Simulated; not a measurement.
InBAs2 as one 4-atom ordering (P-4m2) on the zincblende lattice, relaxed with r2SCAN in a PAW code. It is tetragonal, P-4m2 (No. 115); a = 3.758 Å, c = 5.760 Å in the conventional setting, 20.33 Å³ an atom. B has 4 As at 2.19 Å; As has 2 B at 2.19 Å and 2 In at 2.57 Å; In has 4 As at 2.57 Å.

The axes x, y and z are those of this cell:
```yaml
crystal:
  lattice:
    - [3.75787, 0.00000, 0.00000]
    - [0.00000, 3.75787, 0.00000]
    - [0.00000, 0.00000, 5.75974]
  atoms:
    - { symbol: B, position: [0.00000, 0.00000, 0.00000] }
    - { symbol: As, position: [0.00000, 0.50000, 0.19438] }
    - { symbol: In, position: [0.50000, 0.50000, 0.50000] }
    - { symbol: As, position: [0.50000, 0.00000, 0.80562] }
```

Unstrained: With HSE06 the gap is 0.498 eV and direct, at Γ. Meshes: HSE06 6×6×4. Strains are changes of length per length. After each strain the atoms were relaxed again with r2SCAN within the symmetry that the strain leaves, so tilts or polar shifts that break it weren't tested; points keep the names that they have in the unstrained zone. Values at 0 K without nuclear motion; spin polarisation is off, and the phase may be a hypothetical one.

Q: Apply uniaxial -5.19 % along z, other directions held. How far does the gap move, against the unstrained cell?

A: HSE06: the gap goes from 0.498 to 0.652 eV (+0.154 eV); with HSE06 the top three valence levels at Γ, grouped 2+1 from the top over 1159 meV, become 2+1 over 983 meV.

Q: Estimate what biaxial -5.82 % in x and y, z held does to the gap.

A: HSE06: the gap goes from 0.498 to 0.196 eV (-0.302 eV); it turns from direct (Γ) to indirect (Γ → M).

No spin-orbit coupling is included; it can move band edges with weight on the heavy atoms by tenths of an eV.

The meshes of the hybrids are coarse, so their gaps aren't converged to the digits shown.

The splittings at Γ are without spin-orbit coupling, which regroups them where it is of like size or larger.

Cost: 6 timed runs behind this (inputs of 4 atoms) took 7.4 s to 2.7 min of wall time each (median 60 s), on 2 to 4 threads of Intel Xeon Platinum 8488C (Sapphire Rapids), where recorded. Among them: r2SCAN relaxation, 30 s on 2 threads; HSE06 single point (3 runs), 91 s to 2.7 min each on 2 to 4 threads. Launch command of the longest: `dft run input.yaml --threads 2 --pin off --max-ram 2211MiB --backend cpu --events-out ev --progress --plain --runs-dir out`. This isn't a like-for-like benchmark. Some hosts were shared, and the program was a development build.
